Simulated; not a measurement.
## Mg started in the widest void in wurtzite AlN, 97 atoms, charge +2

All numbers come from an electronic-structure code (PAW, plane waves, no spin–orbit coupling) at the single k point (¼, ¼, ¼) without its symmetry partners. The atoms were relaxed with PBEsol in a fixed cell; other functionals are single points on those atoms unless said otherwise. The valence top and gap of the host come from its small cell on a dense mesh, with the band extrema sought between the mesh points, lined up by the mean potential, PBEsol gap 4.09 eV, HSE06 gap 5.54 eV. The charge correction uses an assumed dielectric constant of 8.5.

Cell: a = 9.341 Å, b = 10.787 Å, c = 9.967 Å, α = 90.00°, β = 90.00°, γ = 90.00°.

Nearest atoms after relaxation, from the placed atom (for vacancies from the middle of the vacant sites): N at 2.01 Å, N at 2.01 Å, N at 2.01 Å, N at 2.27 Å, N at 2.27 Å, N at 2.28 Å, Al at 2.29 Å, Al at 2.29 Å.

Chemical potentials μ are those of reference phases of the elements at zero temperature by the same functional (the usual solids, diamond for C, grey Sn, and the molecules H2, N2, O2, F2, Cl2, Br2 and S8).

| functional | E(defect) − E(host) − Σ nμ + q·E_VBM (eV) | monopole (eV) | alignment (eV) | formation energy at E_F = VBM (eV) | moment (μB) | wall time, shared host |
| --- | --- | --- | --- | --- | --- | --- |
| PBEsol | -0.75 | 0.95 | 0.19 | 0.39 | 0 (no spin) | 63 s on 7 threads of Neoverse-V2 (relaxation) |

Question: Estimate the formation energy and moment that HSE06 gives on these atoms.

Answer: -1.01 eV at E_F = VBM (-2.17 eV before the monopole term 0.95 eV and the alignment 0.21 eV), moment 0 (no spin).

HSE06 one-electron levels near the gap (the ten most localised at most), from the host's valence top, not corrected for the charge's images:

```csv
level (eV),spin,filling,atoms sharing it,element of the atom with most weight
-0.29,both,2.00,54.5,spread
-0.22,both,2.00,52.9,spread
-0.12,both,2.00,45.1,spread
```

All elements are taken at their own reference at once; growth conditions shift these energies, within the limits that competing phases set.

One k point and a cell of this size can leave errors of several tenths of an eV in such numbers.
